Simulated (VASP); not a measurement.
# LiCl: G0W0, by functional

LiCl, Fm-3m (no. 225), 2 atoms in the cell.

| Functional | Quasiparticle gap on the mesh (eV) | Gap of the starting point on the mesh (eV) | Quasiparticle gap at the zone centre (eV) | Starting gap at the zone centre (eV) | Correction of the gap between the band edges on the mesh (eV) |
|---|---|---|---|---|---|
| LDA | 8.80 | 5.99 | 8.80 | 5.99 | 2.81 |
| PBE | 8.96 | 6.32 | 8.96 | 6.32 | 2.65 |
| PBEsol | 8.89 | 6.12 | 8.89 | 6.12 | 2.76 |
| r2SCAN | 9.42 | 7.22 | 9.42 | 7.22 | 2.20 |
| HSE06 | 9.58 | 7.74 | 9.58 | 7.74 | 1.85 |
| PBE0 | 9.85 | 8.46 | 9.85 | 8.46 | 1.38 |
| HF | 11.67 | 15.30 | 11.67 | 15.30 | -3.63 |
| SCAN | 9.40 | 7.24 | 9.40 | 7.24 | 2.16 |

Limits: the gaps are those between levels on the mesh, so a band edge that lies off it isn't seen.

## Input of the first row

INCAR.step1:
```
PREC = Accurate
ENCUT = 300
ISMEAR = 0
SIGMA = 0.05
LASPH = True
LREAL = False
GGA = CA
ALGO = Normal
EDIFF = 1E-8
NELM = 150
LWAVE = True
LCHARG = False
KPAR = 4
```

INCAR.step2, as INCAR.step1 but for:
```
- ALGO = Normal
- NELM = 150
+ ALGO = Exact
+ NELM = 1
+ ISTART = 1
+ NBANDS = 220
+ LOPTICS = True
```

INCAR.step3:
```
PREC = Accurate
ENCUT = 300
ISMEAR = 0
SIGMA = 0.05
LASPH = True
LREAL = False
GGA = CA
ALGO = EVGW0
NBANDS = 220
NBANDSGW = 8
ENCUTGW = 200
NOMEGA = 96
PRECFOCK = Fast
ISTART = 1
LWAVE = False
LCHARG = False
NELMGW = 1
OMEGAMAX = 20
KPAR = 4
```

KPOINTS:
```
k-points
0
Gamma
  4 4 4
```

POSCAR:
```
LiCl
1.0
    0.0000000000      2.5647700000      2.5647700000
    2.5647700000      0.0000000000      2.5647700000
    2.5647700000      2.5647700000      0.0000000000
Cl Li
1 1
Direct
    0.5000000000      0.5000000000      0.5000000000
    0.0000000000      0.0000000000      0.0000000000
```

Commands (each step's output is kept before the next begins):
```
cat potpaw_LDA.64/Cl_GW/POTCAR potpaw_LDA.64/Li_GW/POTCAR > POTCAR
cp INCAR.step1 INCAR
mpirun -np 4 vasp_std > vasp.out
cp INCAR.step2 INCAR
mpirun -np 4 vasp_std > vasp.out
cp INCAR.step3 INCAR
mpirun -np 4 vasp_std > vasp.out
```

Changes of the last row against the first:
```
(all steps)
- GGA = CA
+ METAGGA = SCAN
+ LMIXTAU = True
- cat potpaw_LDA.64/Cl_GW/POTCAR potpaw_LDA.64/Li_GW/POTCAR > POTCAR
+ cat potpaw_PBE.64/Cl_GW/POTCAR potpaw_PBE.64/Li_GW/POTCAR > POTCAR
```

VASP 6.6.1 took 27 s on 4 cores (Intel Xeon Platinum 8259CL @ 2.50GHz (Skylake/Cascade Lake)), a shared host.
